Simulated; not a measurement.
Core-level photoemission in ScTe

Cell: an entry of the Crystallography Open Database (COD; perhaps a calculated or model structure), ions relaxed with PBE at fixed cell, repeated to a supercell; a hole's nearest image is 6.7 Å away.

Space group P6_3/mmc (No. 194); a = 4.1220, c = 6.7350 Å, γ = 120.00°.

| site | Wyckoff | site symmetry | x | y | z |
| --- | --- | --- | --- | --- | --- |
| Sc1 | 2a | -3m. | 0.0000 | 0.0000 | 0.5000 |
| Te7 | 2d | -6m2 | 0.3333 | 0.6667 | 0.7500 |

One atom of each set is listed; the run and its k-mesh use a cell of 12 atoms with edges of 7.14, 7.14, 6.74 Å.

Level of theory: DFT, PBE, plane waves and PAW, scalar-relativistic, 420 eV cutoff, Γ-centred 4×4×4 k-points, Fermi–Dirac smearing 0.05 eV.

Each value is a total-energy difference between the cell with one core hole and the ground state (ΔSCF), counted from the Fermi energy. The valence electrons get no spin in the cell with the hole, so they can't polarise against the unpaired core electron; that puts absolute values high, by some tenths of an eV and in some cases by about 1 eV.

Task: What binding energies does the calculation give for Sc 2p, Te 3d?

Result: 

| line | atom | first shell | E_B (eV) | j = l + ½ / j = l − ½ (eV) |
| --- | --- | --- | --- | --- |
| Sc 2p | 1 | 6 Te at 2.92 Å, 2 Sc at 3.37 Å | 398.5 | 397.0 / 401.5 |
| Te 3d | 7 | 6 Sc at 2.92 Å | 573.3 | 569.2 / 579.5 |

For p, d and f shells E_B is the weighted mean of the two lines, whose splitting comes from the free atom's Dirac orbitals.

Absolute PBE values can be off by an eV or more, and the 3d and 4f lines of heavy atoms by several eV. Multiplets, satellites and widths aren't calculated.

The run took 1.8 min of wall time (1.8 min of CPU time) and 0.74 GiB at its peak, on 1 thread of Arm Neoverse V1 (aarch64; 8 cores open to the job, memory cap 2.5 GiB, no GPU), a shared host with a load of 0.4 a core.
